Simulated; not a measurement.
The calculation used an electronic-structure code, DFT PBE, scalar-relativistic, plane waves, PAW. All cells share a 420 eV cutoff and Γ-centred k meshes spaced at most about 0.3 Å⁻¹ (2π included). No spin polarisation in the final relaxations.

Temperature and zero-point effects are left out. All come from trial cells, and lower structures may exist.

Question: Which of these relaxed structures of HfTi₃O₈ is the lowest in energy?
A.

```xyz
12
Lattice="3.3127 -3.3356 0.0000 3.3127 3.3356 0.0000 0.0000 0.0000 6.0782" Properties=species:S:1:pos:R:3 pbc="T T T"
Hf    3.3127    0.0000    0.0000
Ti    0.0000    0.0000    4.5248
Ti    0.0000    0.0000    1.5533
Ti    3.3127    0.0000    3.0391
O     4.6342    0.0000    4.4750
O     4.6342    0.0000    1.6032
O     3.3127   -2.0899    0.0000
O     3.3127   -2.0431    3.0391
O     1.9913    0.0000    4.4750
O     1.9913    0.0000    1.6032
O     3.3127    2.0899    0.0000
O     3.3127    2.0431    3.0391
```

B.

```xyz
12
Lattice="3.4676 0.0000 0.0000 0.0000 3.4676 0.0000 0.0000 0.0000 9.8093" Properties=species:S:1:pos:R:3 pbc="T T T"
Hf    1.7338    1.7338    0.0000
Ti    0.0000    0.0000    7.3092
Ti    0.0000    0.0000    2.5002
Ti    1.7338    1.7338    4.9047
O     1.7338    0.0000    8.5162
O     0.0000    1.7338    1.2931
O     1.7338    0.0000    3.7016
O     0.0000    1.7338    6.1077
O     1.7338    0.0000    1.2931
O     0.0000    1.7338    3.7016
O     1.7338    0.0000    6.1077
O     0.0000    1.7338    8.5162
```

Answer: A. It has Hf and Ti ordered on rutile sites, space group Cmmm (No. 65); the next, B, with Hf and Ti ordered on fluorite sites, space group P4/mmm (No. 123), lies 229 meV/atom higher. Counting O atoms around Hf and Ti (those within 1.25 times the shortest such distance or 1.15 times the sum of covalent radii, 1.27 where that leaves under three), the lowest has Hf 6, Ti 6 and the next has Hf 8, Ti 8.

These runs have no spin–orbit coupling, which can matter for Hf. Cells relaxed within their symmetry can be saddle points. Some candidate types were left out of the draw beforehand, so a known form may be missing.

Of two of the runs behind this (PBE cell relaxation; inputs of 12 atoms), the shorter needed 2.4 min of wall time and the longer 3 min, on one thread of Intel Xeon at 2.5 GHz (Skylake/Cascade Lake). Launch command: `dft run input.yaml --threads 1 --pin off --max-ram 2560MiB --backend cpu --events-out ev --progress --plain --runs-dir out`. The hosts were shared with other jobs. The program was a development build.
